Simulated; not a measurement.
InSe (GaSe-type monolayer), relaxed with r2SCAN: 3 runs in a plane-wave code, each a calculation of independent-particle optics. In-plane lattice: a = 4.037 Å, b = 4.037 Å, γ = 120.0°; thickness between the outer nuclei 5.32 Å. In is surrounded by 3 Se at 2.65 Å and 1 In at 2.80 Å; Se is surrounded by 3 In at 2.65 Å. The structure was generated, not taken from experiment, and needn't be the ground state; spin polarisation is off.

```
CELL_PARAMETERS angstrom
4.03722 0.00000 0.00000
-2.01861 3.49634 0.00000
0.00000 0.00000 33.76518
ATOMIC_POSITIONS crystal
In 0.33333 0.66667 0.36719
In 0.33333 0.66667 0.28437
Se 0.66667 0.33333 0.40457
Se 0.66667 0.33333 0.24699
```
Two periodic directions, a and b.

On meshes this coarse, single peaks can be features of the mesh. No local fields, no excitons; the zone sum runs over the cells of the mesh, and ε∞ includes the bands left out of the spectrum. Up to four peaks are listed, those above 15 % of the tallest and inside the complete range; the four can differ from row to row. Rows marked drawn have settings drawn at random (some not listed).

| functional | k mesh | broadening (eV) | scissors (eV) | range (eV) | settings | direct gap on the mesh before scissors (eV) | ε∞ xx | ε∞ yy | ε∞ zz | complete up to (eV) | tallest peaks of mean ε₂ (eV) |
| --- | --- | --- | --- | --- | --- | --- | --- | --- | --- | --- | --- |
| PBE | 6×6×1 | 0.1 | 0.00 | 0–13 | chosen | 1.59 | 2.87 | 2.87 | 2.84 | 13.0 | 3.90 4.35 5.15 6.15 |
| r2SCAN | 6×6×1 | 0.1 | 0.00 | 0–13 | chosen | 2.00 | 2.59 | 2.59 | 2.57 | 13.0 | 3.90 4.30 4.85 6.70 |
| LDA | 6×6×1 | 0.03 | 0.00 | 0.5–20 | drawn | 1.44 | 2.99 | 2.99 | 2.94 | 20.0 | 3.65 3.85 4.15 4.30 |

A sheet's ε refers to the whole height of the cell: ε − 1 falls as one over that height, zz lacks the depolarisation, and means are over the plane.

The fundamental gap is indirect (1.52 eV with PBE on 6×6×1); the table holds the direct one. The two differ by only 0.07 eV.

No spin-orbit coupling is included; it can move band edges with weight on the heavy atoms by tenths of an eV.

Timing: 3 timed runs behind this (inputs of 4 atoms) needed 52 to 93 s of wall time each, on 4 threads of Arm Neoverse V1. Launch command: `dft run input.yaml --threads 4 --pin off --max-ram 5529MiB --backend cpu --events-out ev --progress --plain --runs-dir out`. The hosts were shared with other jobs. The program was a development build.
